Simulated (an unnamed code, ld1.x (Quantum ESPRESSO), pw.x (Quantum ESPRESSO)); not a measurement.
# Equation-of-state test of one TM potential (Fe)

ld1.x (Quantum ESPRESSO) 7.5 input, shortened:

```
&input
   title='Fe', zed=26., rel=1, dft='PW', iswitch=3,
   config='[Ar] 3d6 4s2 4p0'
 /
 &inputp
   pseudotype=2, tm=.true., lloc=2,
   nlcc=.false.
 /
3
4S  1  0   2.00   0.00  1.95  1.95  0.0
4P  2  1   0.00   0.00  2.15  2.15  0.0
3D  3  2   6.00   0.00  1.85  1.85  0.0
 &test
   configts(1)='3d6 4s2 4p0'
 /
```

Atomic tests: cutoffs needed: 80 Ry and 140 Ry (the cutoffs (Ry, on a coarse ladder) from which the occupation-weighted sum of valence levels, in a spherical-Bessel basis at the reference potential, stays within 10 and 1 mRy of its value at 400 Ry); ghost test: ghost states, extra bound levels that the all-electron valence spectrum of the same l lacks: s at -128.5 eV, p at -27.3 eV; a true bound ghost makes a file unfit for plane-wave use (spherical-Bessel basis up to 400 Ry, 20 bohr box); configuration tests: 1 of 9 tests not solved or not reliable.

Crystal test: diamond Fe in pw.x 7.5, no spin, 10³ k-points, Fermi–Dirac smearing 0.01 Ry, cutoffs 170/680 Ry. The reference is all-electron LAPW (unnamed code) with the same functional, mesh and smearing; V0 and B0 come from Birch–Murnaghan fits to the pressures at five volumes. Errors are pseudo minus all-electron; Δ is the rms difference of the E(V) curves that follow from these fits, minima aligned, over ±6 % about the mean V0. Mesh and smearing are coarse, so the numbers serve the comparison and aren't converged zero-temperature values; the lattice is a test structure that the element need not adopt. Spin polarisation and strong correlation are left out, which matters for this element.

```csv
V (Å³/atom),P all-electron (GPa),P pseudo (GPa)
12.788,10.80,132.25
13.124,5.03,120.15
13.461,-0.01,109.08
13.798,-4.41,98.97
14.134,-8.24,89.73
```

All-electron: a0 = 4.758 Å (V0 = 13.46 Å³/atom), B0 = 188.1 GPa.

Pseudopotential: converged, but broken (pressure over 100 GPa off). The pressure does not cross zero within the volumes sampled, so no fit is given. The largest radius (2.15 bohr) exceeds half the bond length (1.95 bohr), so the spheres overlap, which is one possible source of error among others. Note: ghost states, extra bound levels that the all-electron valence spectrum of the same l lacks: s at -128.5 eV, p at -27.3 eV. A true bound ghost makes a file unfit for plane-wave use. Atomic configuration tests: 1 of 9 tests not solved or not reliable. A pressure error of this size marks a broken potential; the numbers have no physical meaning.

Problem. At the middle volume, how do free energy and pressure move when the wave cutoff is lowered (ecutrho kept at four times it)?

Solution.

```csv
cutoff (Ry),shift of F (meV/atom),shift of P (GPa)
76,+237.1,-3.84
102,+57.5,-3.23
136,+7.7,-0.41
```

The run at the middle volume (47 k-points, 29 iterations) took about 8.5 min on one core of a shared host (Neoverse-N1, 64 threads, 124 GiB, load 54).
